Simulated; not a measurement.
Molecular dynamics on a 1×1×1 supercell (4 atoms) of TlSbTe2 (ordering on rocksalt), relaxed with r2SCAN. Forces come from r2SCAN: constant energy and volume (NVE), velocities drawn at 2200 K, steps of 1 fs. Spin polarisation is off, nuclei are classical, and the run is far too short for thermal averages. The structure comes from a prototype and may be hypothetical.

```yaml
crystal:
  lattice:
    - [2.2345575515, 1.2901224039, 7.9031683363]
    - [-2.2345575515, 1.2901224039, 7.9031683363]
    - [0.0, -2.5802448077, 7.9031683363]
  atoms:
    - { symbol: Tl, position: [1.0, 0.0, 0.0] }
    - { symbol: Sb, position: [0.5, 0.5, 0.5] }
    - { symbol: Te, position: [0.2392030532, 0.2392030532, 0.2392030532] }
    - { symbol: Te, position: [0.7607969468, 0.7607969468, 0.7607969468] }
kpoints:
  mp_grid: { grid: [4, 4, 4] }
hamiltonian:
  xc: r2scan
scf:
  occupations: { method: fermi_dirac, width: 0.19 }
md:
  ensemble: nve
  temperature: 2200
  timestep: 1.0
  n_steps: 30
  initial_velocities: maxwell_boltzmann
  seed: 9007
```

Run as `dft run input.yaml --threads 4 --pin off --max-ram 3686MiB --backend cpu --events-out ev --progress --plain --runs-dir out`. Wall time 5.2 min on 4 threads of Arm Neoverse N1 (shared host), load about 0.9 per core; peak host memory 0.93 GiB.

**Question.** How do temperature and energy develop?

**Answer.** The temperature goes from 2200 K to 1909 K in 30 fs. The conserved energy stays within 0.00 meV an atom. By the last step the atoms have moved 0.17 Å in the root mean square, the drift of the whole cell taken out, 0.24 Å at most.

| step | t (fs) | T (K) | free energy F from step 0 (meV/atom) | kinetic energy (meV/atom) | largest force (eV/Å) |
| --- | --- | --- | --- | --- | --- |
| 0 | 0 | 2200 | 0.0 | 213.3 | 0.00 |
| 1 | 1 | 2200 | 0.0 | 213.2 | 0.02 |
| 2 | 2 | 2199 | 0.1 | 213.2 | 0.04 |
| 3 | 3 | 2197 | 0.3 | 213.0 | 0.06 |
| 4 | 4 | 2195 | 0.5 | 212.8 | 0.08 |
| 5 | 5 | 2193 | 0.7 | 212.6 | 0.10 |
| 6 | 6 | 2189 | 1.0 | 212.3 | 0.12 |
| 7 | 7 | 2186 | 1.4 | 211.9 | 0.14 |
| 8 | 8 | 2181 | 1.8 | 211.4 | 0.17 |
| 9 | 9 | 2176 | 2.3 | 211.0 | 0.19 |
| 10 | 10 | 2170 | 2.9 | 210.4 | 0.21 |
| 11 | 11 | 2164 | 3.5 | 209.8 | 0.24 |
| 12 | 12 | 2157 | 4.2 | 209.1 | 0.26 |
| 13 | 13 | 2149 | 4.9 | 208.3 | 0.29 |
| 14 | 14 | 2141 | 5.7 | 207.5 | 0.31 |
| 15 | 15 | 2132 | 6.6 | 206.7 | 0.34 |
| 16 | 16 | 2122 | 7.6 | 205.7 | 0.36 |
| 17 | 17 | 2111 | 8.6 | 204.7 | 0.39 |
| 18 | 18 | 2100 | 9.7 | 203.6 | 0.42 |
| 19 | 19 | 2088 | 10.8 | 202.5 | 0.44 |
| 20 | 20 | 2076 | 12.1 | 201.2 | 0.47 |
| 21 | 21 | 2062 | 13.3 | 199.9 | 0.50 |
| 22 | 22 | 2048 | 14.7 | 198.6 | 0.53 |
| 23 | 23 | 2033 | 16.1 | 197.1 | 0.56 |
| 24 | 24 | 2018 | 17.7 | 195.6 | 0.59 |
| 25 | 25 | 2002 | 19.2 | 194.0 | 0.62 |
| 26 | 26 | 1985 | 20.9 | 192.4 | 0.65 |
| 27 | 27 | 1967 | 22.6 | 190.7 | 0.68 |
| 28 | 28 | 1948 | 24.4 | 188.9 | 0.71 |
| 29 | 29 | 1929 | 26.2 | 187.0 | 0.74 |
| 30 | 30 | 1909 | 28.2 | 185.1 | 0.77 |

Positions (Å) and forces (eV/Å) at step 30:
```
Tl   2.219   1.281   7.835     0.061  -0.007  -0.023
Sb   0.162   0.176  11.828    -0.333  -0.226   0.389
Te   0.012  -0.129   5.712    -0.215   0.293   0.227
Te  -0.141  -0.024  18.133     0.488  -0.060  -0.593
```
